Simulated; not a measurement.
Input

```yaml
crystal:
  lattice:
    - [0.0, 2.0734381516, 2.0734381516]
    - [2.0734381516, 0.0, 2.0734381516]
    - [2.0734381516, 2.0734381516, 0.0]
  atoms:
    - { symbol: Ag, position: [0.0, 0.0, 0.0] }
hamiltonian:
  xc: pbe
  pseudopotentials:
    kind: paw
    paw:
      Ag: "pseudopotentials/Ag.paw"
basis:
  ecutwfc: 800
  fft_grid_basis: typed
kpoints:
  mp_grid: { grid: [13, 13, 13], shift: [0, 0, 0] }
magnetization:
  spin_polarized: false
scf:
  occupations: { method: fermi_dirac, width: 0.1 }
  lower_state_search: "off"
output:
  stress: true
```

Output

```
Engine: dft, x86_64-unknown-linux-gnu
Pseudopotentials: kind: paw
Pseudopotential: Ag, paw, valence charge 19, recommended cutoff 420 eV (normal) 
Functional definition: PBE
  parameter kappa = 0.804
  parameter beta = 0.06672455060314922
  exchange = pbe_x(kappa = kappa, mu = beta*pi^2/3)
  correlation = pbe_c(beta = beta)
Crystal: 1 atoms, lattice volume = 17.828 Å³
Basis set: ecut = 800 eV, 941 PW (Γ)
Bands: 14, of which v1, the nominal top of the filled ones, is band 10 counted from 1 (9 counted from 0)
Symmetry: 48 space group operations
Space group: Fm-3m (ITA 225), of the structure as read, at distance tolerance 2.6e-5 Å
k-points: 84 of 2197
Non-local potential: Ag, projectors of the file, l = 0: 3, l = 1: 2, l = 2: 2, l = 3: 1
PAW form: soft (Blöchl's): semilocal exchange-correlation on the pseudo side does not see the compensation charge
PAW one-centre angular grid: Ag, 590 points (default); XC on 64 Gauss nodes
Initial density: superposition of atomic densities (neutral atoms: chi_scale 0, normalization atom), corrected by the library's trained network
Initial wavefunctions: pseudopotential atomic-orbital guess
Functional: x = pbe(κ = 0.804, μ = 0.2195149727645171), c = pbe(β = 0.06672455060314922)
SCF iter   1: F=—  HF=-7590.558864 eV  |F-HF|=—  |Δ(HF+E_count)|=         —  Δρ=1.12e-3  dr2=6.52e-5  ethr=1.77e-3  ⟨swp⟩=4.7  Hψ=5939  notcnv=0
SCF iter   2: F=—  HF=-7590.559015 eV  |F-HF|=—  |Δ(HF+E_count)|=   1.51e-4  Δρ=5.02e-4  dr2=6.32e-6  ethr=3.43e-7  ⟨swp⟩=2.3  Hψ=2605  notcnv=0
SCF iter   3: F=—  HF=-7590.559035 eV  |F-HF|=—  |Δ(HF+E_count)|=   2.00e-5  Δρ=1.90e-4  dr2=1.14e-6  ethr=3.32e-8  ⟨swp⟩=2.0  Hψ=1576  notcnv=0
iter 4 did not close the SCF: its close was put off for the readings that it lacked (scf_convergence_deferred on its scf_iter line)
SCF iter   4: F=-7590.559038 eV  HF=-7590.559038 eV  |F-HF|=1.76e-9  |Δ(HF+E_count)|=   3.72e-6  Δρ=1.65e-5  dr2=2.22e-8  ethr=6.00e-9  ⟨swp⟩=2.0  Hψ=1640  notcnv=0
iter 5 did not close the SCF: its close was put off for the readings that it lacked (scf_convergence_deferred on its scf_iter line)
SCF iter   5: F=-7590.559038 eV  HF=-7590.559038 eV  |F-HF|=2.06e-10  |Δ(HF+E_count)|=   1.35e-8  Δρ=2.23e-6  dr2=4.85e-10  ethr=1.17e-10  ⟨swp⟩=2.0  Hψ=1891  notcnv=0
SCF iter   6: F=-7590.559038 eV  HF=-7590.559038 eV  |F-HF|=6.37e-12  |Δ(HF+E_count)|=  2.91e-11  Δρ=2.16e-7  dr2=4.59e-12  ethr=2.55e-12  ⟨swp⟩=1.3  Hψ=3427  notcnv=0
SCF 1 converged in 6 iterations: F = -7590.559038 eV  dr2 = 4.59e-12
SCF converged after 6 iterations
Free energy (F): -7590.559038 eV
Harris-Foulkes:  -7590.559038 eV  (|F-HF|=6.37e-12)
Internal energy: -7590.548418 eV  (E = F + TS)
E sigma→0 (E₀):  -7590.553728 eV
Entropy (-TS):   -0.010620 eV (-10.620 meV/atom)
Fermi energy:    16.524480 eV
--- Per-component energies (eV) ---
  E_band       = -250.564234
  E_kinetic    = 527.081437
  E_local      = -2263.026859  (includes V_loc(G=0)·N_el)
  E_nonlocal   = 79.959241
  E_hartree    = 1025.853364
  E_xc         = -184.748723
  E_vxc        = -234.731344  (∫ρ·V_xc dr)
  E_paw        = -3902.014688  (= ΣΔE_a)
  E_vpaw       = -411.553553  (= ΣTr[D̂ρ^β])
  E_aug_tail   = -0.000014  (compensation charges beyond the density's cutoff)
  E_ewald      = -2873.652176
  E_smearing   = -0.010620  (= −TS)
  E_closure    = 0.000000  (closes the sum)
  Σ components = -7590.559038   (vs F -7590.559038, Δ=0.00e0)
--- Stress (GPa, compression-positive) ---
        0.005816       0.000000       0.000000
       -0.000000       0.005816       0.000000
       -0.000000      -0.000000       0.005816
  P = ⅓ Tr σ = 0.0058 GPa (0.058 kbar)
```

Launched by

```sh
dft run input.yaml --threads 1 --pin off --max-ram 3584MiB --backend cpu --events-out ev --progress --plain --runs-dir out
```

On 1 thread of Intel(R) Xeon(R) Platinum 8259CL CPU @ 2.50GHz (Skylake/Cascade Lake) (shared host) this took about 2.9 s of wall time and 2.9 s of CPU time.
